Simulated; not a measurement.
# Sr3MgPtO6 at a changed volume — 25Mg NMR of the central transition

Cell: a refined structure from the COD, relaxed with PBE at fixed cell and then changed (volume scaled by 0.98, ions relaxed).

Space group R-3c:H (No. 167); a = 9.5785, c = 11.0366 Å, γ = 120.00°.

```csv
site,Wyckoff,site symmetry,x,y,z
Sr,18e,.2,0.0332,0.3333,0.5833
Mg,6a,32,0.0000,0.0000,0.2500
Pt,6b,-3.,0.0000,0.0000,0.0000
O,36f,1,0.8410,0.3555,0.4499
```

One atom of each set is listed; the run and its k-mesh use a cell of 22 atoms with edges of 6.64, 6.64, 6.64 Å.

The numbers come from a DFT calculation (PBE, plane waves and PAW, scalar-relativistic, 420 eV cutoff, Γ-centred 3×3×3 k-points, Fermi–Dirac smearing 0.02 eV).

25Mg has I = 5/2 and Q = 199.4 mb (Pyykkö 2018); at 14.1 T its Larmor frequency is ν₀ = 36.8 MHz. Only the quadrupole interaction is simulated: positions count from each site's isotropic chemical shift, and J coupling is left out, as are shift anisotropy and dipolar coupling, which fast spinning averages.

Question: Simulate the second-order pattern (fast magic-angle spinning, Gaussian broadening 0.7 kHz) of site Mg (6 O at 2.16 Å).

Answer: The calculation gives C_Q = -5.63 MHz and η = 0.00, so ν_Q = 0.844 MHz and the centre of gravity lies at -141 ppm (-5.17 kHz).

offset (kHz), height and a bar:
```
   -13.43          0 
   -13.04          2 #
   -12.64          5 #
   -12.25          6 ##
   -11.85          6 ##
   -11.46          6 ##
   -11.06          6 ##
   -10.66          6 ##
   -10.27          7 ##
    -9.87          7 ##
    -9.48          7 ##
    -9.08          8 ##
    -8.69         13 ####
    -8.29         46 ##############
    -7.90         81 ########################
    -7.50         71 #####################
    -7.10         55 ################
    -6.71         48 ##############
    -6.31         45 #############
    -5.92         43 #############
    -5.52         43 #############
    -5.13         42 #############
    -4.73         43 #############
    -4.34         44 #############
    -3.94         47 ##############
    -3.54         50 ###############
    -3.15         56 #################
    -2.75         68 ####################
    -2.36         93 ############################
    -1.96        100 ##############################
    -1.57         43 #############
    -1.17          5 #
```

An axis of threefold or higher order runs through Mg, so V_zz lies along it and η is zero.

At this changed cell the PBE pressure is 5 GPa.

Timing: the run behind this (22 atoms in its input) took 49 s (wall time) on one thread of Arm Neoverse V1. Command: `dft run input.yaml --threads 1 --pin off --max-ram 3072MiB --backend cpu --events-out ev --progress --plain --runs-dir out`. The host was shared, and the program was a development build.
